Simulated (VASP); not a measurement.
# BeC2 (I4/mmm) in VASP: further runs

The runs below take BeC2 through single point, relaxation of cell and atoms, with PBE.

Program: VASP 6.6.1. These are calculated values, not measurements. Logs are shortened: lines on timing, memory, paths and dates and some standing lists are left out, and cuts for length are marked.

## 1. The structure

It takes space group I4/mmm (No. 139, tetragonal). Conventional cell: a = 3.318 Å, b = 3.318 Å, c = 4.654 Å, α = 90.00°, β = 90.00°, γ = 90.00°. Around Be (site symmetry 4/mmm) lie 2 C at 1.70 Å. C (site symmetry 4mm) has 1 C at 1.25 Å as nearest neighbours.

The cell comes from a database or a generator and needn't be the stable form of this composition.

## 2. Single point, PBE

Input file INCAR:

```
  PREC = Accurate
  ENCUT = 520
  EDIFF = 1E-7
  ISMEAR = 0
  SIGMA = 0.01
  LREAL = F
  LASPH = T
  NELM = 100
  ALGO = Normal
  ISIF = 2
  LWAVE = F
  LCHARG = F
  GGA = PE
  NBANDS = 12
```

Input file KPOINTS:

```
Automatic mesh
0
Gamma
  8 8 8
```

Input file POSCAR:

```
BeC2
1.0
   -1.6588558808      1.6588558808      2.3268201491
    1.6588558808     -1.6588558808      2.3268201491
    1.6588558808      1.6588558808     -2.3268201491
Be C
1 2
Direct
    0.0000000000      0.0000000000      0.0000000000
    0.6341882311      0.6341882311      0.0000000000
    0.3658117689      0.3658117689      0.0000000000
```

Potentials or basis: VASP PAW PBE potentials, release 64 (Be, C).

Run with:

```
$ cat potpaw_PBE.64/Be/POTCAR potpaw_PBE.64/C/POTCAR > POTCAR
$ mpirun -np 1 vasp_std > vasp.out
```

OUTCAR:

```text
PREC = Accurate
   ENCUT = 520
   EDIFF = 1E-7
   ISMEAR = 0
   LREAL = F
   LASPH = T
   NELM = 100
   ISIF = 2
   GGA = PE

 ion  position               nearest neighbor table
   1  0.000  0.000  0.000-   2 1.70   3 1.70
   2  0.634  0.634  0.000-   3 1.25   1 1.70
   3  0.366  0.366  0.000-   2 1.25   1 1.70

  LATTYP: Found a body centered tetragonal cell.
 ALAT       =     3.3177117616
 C/A-ratio  =     1.4026656420

  Lattice vectors:

 A1 = (  -1.6588558808,   1.6588558808,   2.3268201491)
 A2 = (   1.6588558808,  -1.6588558808,   2.3268201491)
 A3 = (   1.6588558808,   1.6588558808,  -2.3268201491)

Analysis of symmetry for initial positions (statically):
=====================================================================
 Subroutine PRICEL returns:
 Original cell was already a primitive cell.

 Routine SETGRP: Setting up the symmetry group for a
 body centered tetragonal supercell.

 Subroutine GETGRP returns: Found 16 space group operations
 (whereof 16 operations were pure point group operations)
 out of a pool of 16 trial point group operations.

The static configuration has the point symmetry D_4h.

Analysis of symmetry for dynamics (positions and initial velocities):
=====================================================================
 Subroutine PRICEL returns:
 Original cell was already a primitive cell.

 Routine SETGRP: Setting up the symmetry group for a
 body centered tetragonal supercell.

 Subroutine GETGRP returns: Found 16 space group operations
 (whereof 16 operations were pure point group operations)
 out of a pool of 16 trial point group operations.

The dynamic configuration has the point symmetry D_4h.

 Subroutine INISYM returns: Found 16 space group operations
 (whereof 16 operations are pure point group operations),
 and found     1 'primitive' translations

----------------------------------------------------------------------------------------

                                     Primitive cell

  volume of cell :      25.6118

  direct lattice vectors                    reciprocal lattice vectors
    -1.658855881  1.658855881  2.326820149     0.000000000  0.301412561  0.214885538
     1.658855881 -1.658855881  2.326820149     0.301412561  0.000000000  0.214885538
     1.658855881  1.658855881 -2.326820149     0.301412561  0.301412561  0.000000000

  length of vectors
     3.304193952  3.304193952  3.304193952     0.370169322  0.370169322  0.426261732

  position of ions in fractional coordinates (direct lattice)
     0.000000000  0.000000000  0.000000000
     0.634188231  0.634188231  0.000000000
     0.365811769  0.365811769  0.000000000

  ion indices of the primitive-cell ions
   primitive index   ion index
                 1           1
                 2           2
                 3           3

----------------------------------------------------------------------------------------

 KPOINTS: Automatic mesh

Automatic generation of k-mesh.
 Grid dimensions read from file:
 generate k-points for:    8    8    8

 Generating k-lattice:

  Cartesian coordinates                     Fractional coordinates (reciprocal lattice)
     0.000000000  0.037676570  0.026860692     0.125000000 -0.000000000  0.000000000
     0.037676570  0.000000000  0.026860692    -0.000000000  0.125000000  0.000000000
     0.037676570  0.037676570  0.000000000     0.000000000  0.000000000  0.125000000

  Length of vectors
     0.046271165  0.046271165  0.053282717

  Shift w.r.t. Gamma in fractional coordinates (k-lattice)
     0.000000000  0.000000000  0.000000000

 Subroutine IBZKPT returns following result:
 ===========================================

 Found     59 irreducible k-points:

 Following reciprocal coordinates:
            Coordinates               Weight
  0.000000  0.000000  0.000000      1.000000
  0.125000 -0.000000  0.000000      8.000000
  0.250000 -0.000000  0.000000      8.000000
  0.375000 -0.000000  0.000000      8.000000
  0.500000 -0.000000  0.000000      4.000000
  0.125000  0.125000  0.000000      8.000000
[... 16 lines left out ...]
  0.250000  0.125000  0.125000     16.000000
  0.375000  0.125000  0.125000      8.000000
 [... further k-points ...]
   k-points           NKPTS =     59   k-points in BZ     NKDIM =     59   number of bands    NBANDS=     12
   number of dos      NEDOS =    301   number of ions     NIONS =      3
   total plane-waves  NPLWV =  21952
   dimension x,y,z NGX =    28 NGY =   28 NGZ =   28
   dimension x,y,z NGXF=    56 NGYF=   56 NGZF=   56
   ions per type =               1   2
   NGX,Y,Z   is equivalent  to a cutoff of  14.09, 14.09, 14.09 a.u.
   NGXF,Y,Z  is equivalent  to a cutoff of  28.18, 28.18, 28.18 a.u.
 SYSTEM =  unknown system
   PREC   = accura    normal or accurate (medium, high low for compatibility)
   ISTART =      0    job   : 0-new  1-cont  2-samecut
   ICHARG =      2    charge: 1-file 2-atom 10-const
   ISPIN  =      1    spin polarized calculation?
   LNONCOLLINEAR =      F non collinear calculations
   LSORBIT =      F    spin-orbit coupling
   LASPH  =      T    aspherical Exc in radial PAW
   ENCUT  =  520.0 eV  38.22 Ry    6.18 a.u.   6.14  6.14  6.14*2*pi/ulx,y,z
   NELM   =    100;   NELMIN=  2; NELMDL= -5     # of ELM steps
   EDIFF  = 0.1E-06   stopping-criterion for ELM
   LREAL  =      F    real-space projection
   EDIFFG = 0.1E-05   stopping-criterion for IOM
   NSW    =      0    number of steps for IOM
   IBRION =     -1    ionic relax: 0-MD 1-quasi-New 2-CG
   NFREE  =      0    steps in history (QN), initial steepest desc. (CG)
   ISIF   =      2    stress and relaxation
   ISYM   =      2    0-nonsym 1-usesym 2-fastsym
   POTIM  = 0.5000    time-step for ionic-motion
   TEBEG  =    0.0;   TEEND  =   0.0 temperature during run
   PSTRESS=    0.0 pullay stress
   NELECT =      10.0000    total number of electrons
   NUPDOWN=      -1.0000    fix difference up-down
   EMIN   =  10.00;   EMAX   =-10.00  energy-range for DOS
   EFERMI =   0.00;   METHOD = LEGACY
   ISMEAR =     0;   SIGMA  =   0.01  broadening in eV -4-tet -1-fermi 0-gaus
   EFERMI_NEDOS =   21; number of points for ismear=-14 and -15
   IALGO  =     38    algorithm
   IMIX   =      4    mixing-type and parameters
     AMIX     =   0.40;   BMIX     =  1.00
     AMIX_MAG =   1.60;   BMIX_MAG =  1.00
  volume/ion in A,a.u.               =       8.54        57.61
  Fermi-wavevector in a.u.,A,eV,Ry     =   1.196542  2.261137 19.479651  1.431714
  Thomas-Fermi vector in A             =   2.332480
   LORBIT       =      0    0 simple, 1 ext, 2 COOP (PROOUT), +10 PAW based schemes
   GGA     = PE    functional components
   LHFCALC =     F    Hartree Fock is set to
   AEXX    =    0.0000 exact exchange contribution
   IVDW    =     0    specifies the selected vdW correction
   LEPSILON=     F    determine dielectric tensor
   LRPA    =     F    only Hartree local field effects (RPA)
 non-spin polarized calculation
 Gauss-broadening in eV      SIGMA  =   0.01
  energy-cutoff  :      520.00
  volume of cell :       25.61
 maximum number of plane-waves:       709
 NGX is ok and might be reduce to    28
   NGX = 13   NGY = 13   NGZ = 13

 number of electron      10.0000000 magnetization

 Free energy of the ion-electron system (eV)
  ---------------------------------------------------
  ext. energy  EPLUGINS =         0.00000000
  ---------------------------------------------------
  free energy    TOTEN  =       -19.47713652 eV

  energy without entropy =      -19.47713652  energy(sigma->0) =      -19.47713652

 E-fermi :   4.3553     XC(G=0): -10.7428

 val. band max:        4.2927174409   @ k =   0.5000   0.5000   0.2500
 cond. band min:       5.0725096304   @ k =   0.5000   0.5000   0.0000
 fundamental gap:      0.7797921896
 Fermi energy:         4.3552828596

 k-point     1 :       0.0000    0.0000    0.0000
  band No.  band energies     occupation
      1     -11.2282      2.00000
      2      -0.6798      2.00000
      3       1.2470      2.00000
      4       3.8931      2.00000
      5       3.8931      2.00000
      6       7.6544      0.00000
      7       7.6544      0.00000
      8      12.9305      0.00000
      9      12.9305      0.00000
     10      14.8799      0.00000
     11      15.4844      0.00000
     12      17.6013      0.00000

 k-point     2 :       0.1250   -0.0000    0.0000
  band No.  band energies     occupation
      1     -11.0587      2.00000
      2      -1.0529      2.00000
      3       1.0344      2.00000
      4       3.5918      2.00000
      5       3.6685      2.00000
      6       7.9690      0.00000
      7       7.9793      0.00000
      8      12.3406      0.00000
      9      12.7394      0.00000
     10      14.1426      0.00000
     11      17.0454      0.00000
     12      17.3718      0.00000

 k-point     3 :       0.2500   -0.0000    0.0000
  band No.  band energies     occupation
      1     -10.5959      2.00000
      2      -2.0627      2.00000
      3       0.5875      2.00000
      4       3.0598      2.00000
      5       3.3748      2.00000
      6       8.1596      0.00000
      7       8.2134      0.00000
      8      12.0561      0.00000
      9      13.1080      0.00000
     10      13.8179      0.00000
     11      17.7369      0.00000
     12      19.5785      0.00000
[... 286 lines left out ...]
 k-point    23 :       0.2500    0.1250    0.1250
  band No.  band energies     occupation
      1      -9.7308      2.00000
      2      -2.8419      2.00000
      3       0.1763      2.00000
      4       1.0331      2.00000
      5       1.9025      2.00000
      6       8.5194      0.00000
      7       9.1516      0.00000
      8      13.2507      0.00000
      9      13.7452      0.00000
     10      14.6905      0.00000
     11      20.7986      0.00000
     12      21.9551      0.00000

 k-point    24 :       0.3750    0.1250    0.1250
  band No.  band energies     occupation
      1      -9.4905      2.00000
      2      -3.1349      2.00000
      3      -0.0630      2.00000
      4       1.1052      2.00000
      5       1.4049      2.00000
      6       8.8460      0.00000
      7       9.2451      0.00000
      8      13.6183      0.00000
      9      13.7131      0.00000
     10      14.8026      0.00000
     11      21.2820      0.00000
     12      22.9209      0.00000

 [... further k-points ...]

------------------------ aborting loop because EDIFF is reached ----------------------------------------

  FORCE on cell =-STRESS in cart. coord.  units (eV):
  Direction    XX          YY          ZZ          XY          YZ          ZX
  --------------------------------------------------------------------------------------
  -------------------------------------------------------------------------------------
  Total        2.2502049      2.2502049      2.3166787      0.0000000     -0.0000000      0.0000000
  in kB      140.7643008    140.7643008    144.9226501      0.0000000     -0.0000000      0.0000000
  external PRESSURE =     142.1504172 kB  Pullay stress =       0.0000000 kB

 VOLUME and BASIS-vectors are now :
 -----------------------------------------------------------------------------
  energy-cutoff  :      520.00
  volume of cell :       25.61
      direct lattice vectors                 reciprocal lattice vectors
    -1.658855881  1.658855881  2.326820149     0.000000000  0.301412561  0.214885538
     1.658855881 -1.658855881  2.326820149     0.301412561  0.000000000  0.214885538
     1.658855881  1.658855881 -2.326820149     0.301412561  0.301412561  0.000000000

 POSITION                                       TOTAL-FORCE (eV/Angst)
 -----------------------------------------------------------------------------------
      0.00000      0.00000      0.00000         0.000000      0.000000     -0.000000
      0.00000      0.00000      2.95128         0.000000      0.000000      0.118380
      0.00000      0.00000      1.70236        -0.000000     -0.000000     -0.118380
 -----------------------------------------------------------------------------------
    total drift:                               -0.000000      0.000000      0.000000

  FREE ENERGIE OF THE ION-ELECTRON SYSTEM (eV)
  ---------------------------------------------------
  free  energy   TOTEN  =       -19.4771365196 eV

  energy  without entropy=      -19.4771365196  energy(sigma->0) =      -19.47713652
```

Run time: 8.9 s. Hardware: 1 thread of Intel Xeon 6975P-C (Granite Rapids), shared host; peak memory 0.15 GiB.

Results:

```yaml
Free_energy: -19.4771 eV
Pressure: 14.2 GPa
Largest_force: 0.118 eV/Å
Band_gap_on_the_k_mesh: 0.78 eV, indirect (least direct gap 2.53 eV)
```

Forces on the atoms (eV/Å):
```
Be   0.000  0.000  0.000
C    0.000  0.000  0.118
C    0.000  0.000 -0.118
```

Stress tensor (GPa, compression positive):
```
14.08  0.00  0.00
 0.00 14.08  0.00
 0.00  0.00 14.49
```

Caveat: the standard files for N, O and F lose accuracy on very short bonds.

## 3. Relaxation of cell and atoms, PBE, target pressure 14 GPa, at which the enthalpy is minimised

This run uses another cell than the first one, of 11.71 Å³/atom, 1.371 times its volume.

Input file INCAR:

```
SYSTEM = BeC2
PREC = Accurate
ENCUT = 600
EDIFF = 1E-7
ISMEAR = 0
SIGMA = 0.01
LREAL = .False.
LASPH = .True.
NELM = 100
ALGO = Fast
ISIF = 3
LWAVE = .False.
LCHARG = .False.
GGA = PE
IBRION = 2
NSW = 80
EDIFFG = -0.001
PSTRESS = 140.0
```

Input file KPOINTS:

```
regular mesh
0
Gamma
  8 8 8
  0 0 0
```

Input file POSCAR:

```
BeC2
1.0
   -1.9491573488      1.9491573488      2.3109539040
    1.9491573488     -1.9491573488      2.3109539040
    1.9491573488      1.9491573488     -2.3109539040
Be C
1 2
Direct
    0.0000000000      0.0000000000      0.0000000000
    0.6347033764      0.6347033764      0.0000000000
    0.3652966236      0.3652966236      0.0000000000
```

Potentials or basis: VASP PAW PBE potentials, release 64 (Be, C).

Run with:

```
$ cat potpaw_PBE.64/Be/POTCAR potpaw_PBE.64/C/POTCAR > POTCAR
$ mpirun -np 1 vasp_std > vasp.out
```

OUTCAR:

```text
SYSTEM = BeC2
   PREC = Accurate
   ENCUT = 600
   EDIFF = 1E-7
   ISMEAR = 0
   LREAL = .False.
   LASPH = .True.
   NELM = 100
   ISIF = 3
   GGA = PE
   IBRION = 2
   NSW = 80
   EDIFFG = -0.001
   PSTRESS = 140.0

 ion  position               nearest neighbor table
   1  0.000  0.000  0.000-   2 1.69   3 1.69
   2  0.635  0.635  0.000-   3 1.25   1 1.69
   3  0.365  0.365  0.000-   2 1.25   1 1.69

  LATTYP: Found a body centered tetragonal cell.
 ALAT       =     3.8983146976
 C/A-ratio  =     1.1856169054

  Lattice vectors:

 A1 = (  -1.9491573488,   1.9491573488,   2.3109539040)
 A2 = (   1.9491573488,  -1.9491573488,   2.3109539040)
 A3 = (   1.9491573488,   1.9491573488,  -2.3109539040)

Analysis of symmetry for initial positions (statically):
=====================================================================
 Subroutine PRICEL returns:
[... 873 lines left out ...]
  band No.  band energies     occupation
      1     -10.5694      2.00000
      2      -4.1949      2.00000
      3      -1.1819      2.00000
      4      -0.1890      2.00000
      5       0.0625      2.00000
      6       6.4590      0.00000
      7       6.6462      0.00000
      8      12.5373      0.00000
      9      13.1703      0.00000

 [... further k-points ...]

[... ionic steps 4 to 19 ...]

--------------------------------------- Ionic step       20  -------------------------------------------

 number of electron      10.0000000 magnetization

------------------------ aborting loop because EDIFF is reached ----------------------------------------
[... 73 lines left out ...]
--------------------------------------- Ionic step       22  -------------------------------------------

 number of electron      10.0000000 magnetization

 Free energy of the ion-electron system (eV)
  ---------------------------------------------------
  ext. energy  EPLUGINS =         0.00000000
  ---------------------------------------------------
  free energy    TOTEN  =       -19.49052163 eV

  energy without entropy =      -19.49052163  energy(sigma->0) =      -19.49052163

 E-fermi :   4.3673     XC(G=0): -10.7438

 val. band max:        4.2925495540   @ k =   0.5000   0.5000   0.2500
 cond. band min:       5.0667923490   @ k =   0.5000   0.5000   0.0000
 fundamental gap:      0.7742427950
 Fermi energy:         4.3673296772
[... 322 lines left out ...]
  energy  without entropy=      -19.4905216301  energy(sigma->0) =      -19.49052163

  enthalpy is  TOTEN    =       -17.2532543457 eV   P V=        2.2372672844

 reached required accuracy - stopping structural energy minimisation
```

OSZICAR:

```text
N       E                     dE             d eps       ncg     rms          rms(c)
DAV:   1     0.229573469141E+02    0.22957E+02   -0.55058E+03  1062   0.108E+03
DAV:   2    -0.202045453732E+02   -0.43162E+02   -0.41555E+02  1526   0.171E+02
DAV:   3    -0.222808074675E+02   -0.20763E+01   -0.20722E+01  1381   0.411E+01
DAV:   4    -0.222944246740E+02   -0.13617E-01   -0.13615E-01  1706   0.375E+00
[... 196 lines left out ...]
       N       E                     dE             d eps       ncg     rms          rms(c)
DAV:   1    -0.194905261951E+02    0.46853E-03   -0.17041E-04  1090   0.111E-01    0.110E-02
RMM:   2    -0.194905223980E+02    0.37971E-05   -0.51379E-06  1062   0.208E-02    0.499E-03
RMM:   3    -0.194905216611E+02    0.73690E-06   -0.29834E-06  1058   0.143E-02    0.138E-03
RMM:   4    -0.194905216301E+02    0.31000E-07   -0.21931E-07   771   0.579E-03
  22 F= -.17253254E+02 E0= -.17253254E+02  d E =-.679540E-05
```

It took 2.2 min on 1 thread of Intel Xeon 6975P-C (Granite Rapids), shared host; peak memory 0.18 GiB.

Results:

| Item | Value |
| --- | --- |
| Free energy | -19.4905 eV |
| Relaxed volume | 8.53 Å³/atom |
| Relaxed cell | a = 3.303 Å, b = 3.303 Å, c = 3.303 Å, α = 119.70°, β = 119.70°, γ = 90.52° |
| Space group after relaxing (to 0.05 Å) | I4/mmm (No. 139) |
| Energy change on relaxing (the enthalpy is what falls) | +89.8 meV/atom |
| Ionic steps | 22 |
| Pressure after relaxing | 14.0 GPa |
| Band gap on the k mesh | 0.77 eV, indirect (least direct gap 2.51 eV) |

Step by step:
```csv
step,energy change (eV),largest force (eV/Å),pressure (GPa),volume (Å³)
1,0.0000,0.1059,-0.04,35.12
2,0.3204,3.3591,24.59,30.16
3,0.1350,2.1782,14.81,31.77
4,0.1640,0.6079,14.31,30.45
5,0.2021,1.6736,14.35,29.91
6,0.1819,1.5139,13.67,29.23
7,0.1893,1.1096,12.82,27.19
8,0.5749,0.5425,18.50,23.19
9,0.2945,0.8235,14.09,25.38
10,0.2918,1.3213,18.19,25.48
11,0.2870,0.0251,15.63,25.42
12,0.2780,0.0076,14.72,25.51
13,0.2712,0.0067,13.99,25.58
14,0.2718,0.0042,14.06,25.58
15,0.2715,0.0053,14.03,25.58
16,0.2712,0.0026,14.01,25.58
17,0.2705,0.0190,13.96,25.59
18,0.2705,0.0184,13.97,25.59
19,0.2702,0.0140,13.97,25.59
20,0.2698,0.0065,13.99,25.60
21,0.2690,0.0092,14.03,25.61
22,0.2695,0.0007,14.00,25.60
```

Final structure:
```
CELL_PARAMETERS angstrom
-1.65913 1.65913 2.32532
1.65913 -1.65913 2.32532
1.65913 1.65913 -2.32532
ATOMIC_POSITIONS crystal
Be 0.00000 0.00000 0.00000
C 0.63438 0.63438 0.00000
C 0.36562 0.36562 0.00000
```

Levels at points of the mesh, in eV from the valence-band top:
```
           k point  band 2  band 3  band 4  band 5  band 6  band 7  band 8  band 9
(0.00, 0.00, 0.00)   -4.97   -3.06   -0.39   -0.39    3.35    3.35    8.63    8.63
(0.50, 0.00, 0.00)   -8.05   -4.19   -1.75   -1.08    3.27    3.49    9.03    9.38
(0.50, 0.50, 0.00)   -6.66   -5.78   -3.90   -1.74    0.77    8.19    9.28   10.13
(0.50, 0.50, 0.50)   -8.86   -4.04   -4.04   -2.04    6.51    6.90    8.74    8.74
```

Caveat: the cell is relaxed towards a set pressure, so the enthalpy falls and the energy may rise; the standard files for N, O and F lose accuracy on very short bonds; the volume moved by over 15 % at a fixed basis, so the end points are rough.

(Part 1 of 2 ends here.)
